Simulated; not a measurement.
Computed with DFT PBE, scalar-relativistic, plane waves, PAW. Settings: cutoff 420 eV, Γ-centred meshes spaced at most about 0.3 Å⁻¹ (2π included), Gaussian smearing. No spin polarisation.

These are static total energies at zero pressure.

Two relaxed structures of CaO:

A.

```
Ca O
1.0
     4.00437    0.00000    0.00000
    -2.00219    3.46789    0.00000
     0.00000    0.00000    4.80797
Ca O
2 2
Direct
  0.33333 0.66667 0.75000
  0.66667 0.33333 0.25000
  0.33333 0.66667 0.25000
  0.66667 0.33333 0.75000
```

B.

```
Ca O
1.0
     3.30048    0.00000    0.00000
    -1.65024    2.85830    0.00000
     0.00000    0.00000    2.99872
Ca O
1 1
Direct
  0.00000 0.00000 0.50000
  0.33333 0.66667 0.00000
```

Problem. Which would you expect to be lower, and how large is the difference?

Solution. A is lower, by 186 meV/atom. A has space group P6_3/mmc (No. 194), 16.7 Å³/atom and a gap of 3.14 eV on its mesh; B has the tungsten carbide type, space group P-6m2 (No. 187), 14.1 Å³/atom and a gap of 3.33 eV. Counting O atoms around Ca (those within 1.25 times the shortest such distance or 1.15 times the sum of covalent radii), A has Ca 5 and B has Ca 6. The lower one is the more open, so pressure narrows the difference. In A, Ca is surrounded by 5 O at 2.31–2.40 Å; O is surrounded by 5 Ca at 2.31–2.40 Å. In B, around Ca lie 6 O at 2.42 Å; O has 6 Ca at 2.42 Å. Origin: A, reached from a Materials Project cell; B, invented. Shaken at random and relaxed again, B came back. The lowest form computed isn't among them: it has the rock salt type, space group Fm-3m (No. 225), 14.1 Å³/atom, is reached from a measured cell (COD) and lies 65 meV/atom below the best shown.

Kohn–Sham gaps at this level usually fall short of measured ones. Cells without such a test can be saddle points. Some structure types and database cells were kept out of the candidates from the start, so a known form may be missing.
